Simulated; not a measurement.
The elements of this relaxed trial crystal are hidden behind letters.

```
lattice vectors (Å)
   3.5050    2.0236    6.2838
  -3.5050    2.0236    6.2838
   0.0000   -4.0472    6.2838
fractional positions
X 0.3334 0.3334 0.3334
X 0.1666 0.1666 0.1666
X 0.6666 0.6666 0.6666
X 0.8334 0.8334 0.8334
Z 0.5413 0.2500 0.9587
Z 0.2500 0.9587 0.5413
Z 0.9587 0.5413 0.2500
Z 0.4587 0.7500 0.0413
Z 0.0413 0.4587 0.7500
Z 0.7500 0.0413 0.4587
```

Theory: DFT PBE, scalar-relativistic, plane waves, PAW. The final run on the 10-atom cell used 420 eV, a Γ-centred 6×6×6 mesh, 0.02 eV smearing and no spin polarisation.

```
Space group                               : R-3c (No. 167)
Conventional cell                         : a = 7.010 Å, c = 18.851 Å
Volume per atom                           : 26.74 Å³
Density                                   : 4.80 g/cm³
Energy over the elements                  : −0.006 eV/atom
Gap on the 6×6×6 mesh of the 10-atom cell : 0.23 eV
```

Energies are uncorrected and count from the elements' standard states at the same level.

Q: X is a p-block element of period 4 and Z is a p-block element of period 4. Which elements are they?

A: X = As, Z = Se, so the formula is As2Se3, here in the corundum type. Density times volume gives a mean mass of 4.80 × 26.74/1.6605 = 77.3 u per atom, and this set has 77.4 u. Among the elements that the hints allow, noble gases aside, only these give it. As is surrounded by 3 Se at 2.58 Å, 3 Se at 2.95 Å and 1 As at 3.14 Å; Se is surrounded by 2 As at 2.58 Å and 2 As at 2.95 Å.

Kohn–Sham gaps at this level usually fall short of measured ones. A structure relaxed within its symmetry needn't be a true minimum. Another cell of As2Se3 relaxed alike, in P-3m1, lies 107 meV/atom lower, so this cell isn't the stable form at this level.

Wall times, where recorded: PBE single point (10 atoms), 15 s; PBE cell relaxation (3 runs, 5 to 10 atoms), 3.4 to 11 min each. They ran on one thread of Arm Neoverse N1. Launch command: `dft run input.yaml --threads 1 --pin off --max-ram 2560MiB --backend cpu --events-out ev --progress --plain --runs-dir out`. This isn't a like-for-like benchmark. The hosts were shared, so the times are rough. The program was a development build.
